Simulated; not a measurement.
Method: DFT PBE, scalar-relativistic, plane waves, PAW. All cells share a 420 eV cutoff and Γ-centred k meshes spaced at most about 0.3 Å⁻¹ (about 0.25 or finer for metals, 2π included). No spin polarisation in the final relaxations.

All energies are static (0 K, no zero-point motion).

Two relaxed structures of Si₂N:

A.

```xyz
3
Lattice="-2.0456 2.0456 2.3984 2.0456 -2.0456 2.3984 2.0456 2.0456 -2.3984" Properties=species:S:1:pos:R:3 pbc="T T T"
Si    0.0000    2.0456    1.1992
Si    2.0456    0.0000    1.1992
N     0.0000    0.0000    0.0000
```

B.

```xyz
6
Lattice="2.7039 0.0000 0.0000 -1.3519 2.3416 0.0000 0.0000 0.0000 11.0240" Properties=species:S:1:pos:R:3 pbc="T T T"
Si    1.3519    0.7805    6.9295
Si    1.3519    0.7805    9.6065
Si    0.0000    1.5611    1.4175
Si    0.0000    1.5611    4.0945
N     0.0000    1.5611    8.2680
N     1.3519    0.7805    2.7560
```

Problem. Which would you expect to be lower, and how large is the difference?

Solution. B is lower, by 0.94 eV/atom. A has space group I4/mmm (No. 139), 13.4 Å³/atom and no gap on its mesh; B has the anti-2H molybdenite type, space group P6_3/mmc (No. 194), 11.6 Å³/atom and no gap. Counting N atoms around Si (those within 1.25 times the shortest such distance or 1.15 times the sum of covalent radii; the shortest distance is added where it is long for a bond), A has Si 4 from 2.4 Å and B has Si 3. A holds Si–Si chains (shortest 2.40 Å); in B the shortest Si–Si distance is 2.68 Å, near bonding range too. Even the lower one lies +0.47 eV/atom against the reference forms of the elements (uncorrected), so neither is stable at this level. In A, around Si lie 4 N at 2.37 Å, 2 Si at 2.40 Å and 4 Si at 2.89 Å; N has 8 Si at 2.37 Å. In B, Si has 3 N at 2.06 Å; N has 6 Si at 2.06 Å. Both come from invented guesses.

No dispersion correction is applied, so the spacing and binding between layers, chains or molecules are poorly described (P6_3/mmc), and this can change margins and order among such cells. In I4/mmm an odd number of electrons in the primitive cell allows no gap without spin; a larger cell or a magnetic state could open one. A magnetic state wasn't ruled out in cells without spin, among them I4/mmm. Cells relaxed within their symmetry can be saddle points.

Of two of the runs behind this (PBE cell relaxation; inputs of 3 to 6 atoms), the shorter needed 46 s of wall time and the longer 68 s, on one thread of Arm Neoverse V1. Launch command: `dft run input.yaml --threads 1 --pin off --max-ram 2048MiB --backend cpu --events-out ev --progress --plain --runs-dir out`. The hosts were shared, so the times are rough. The program was a development build.
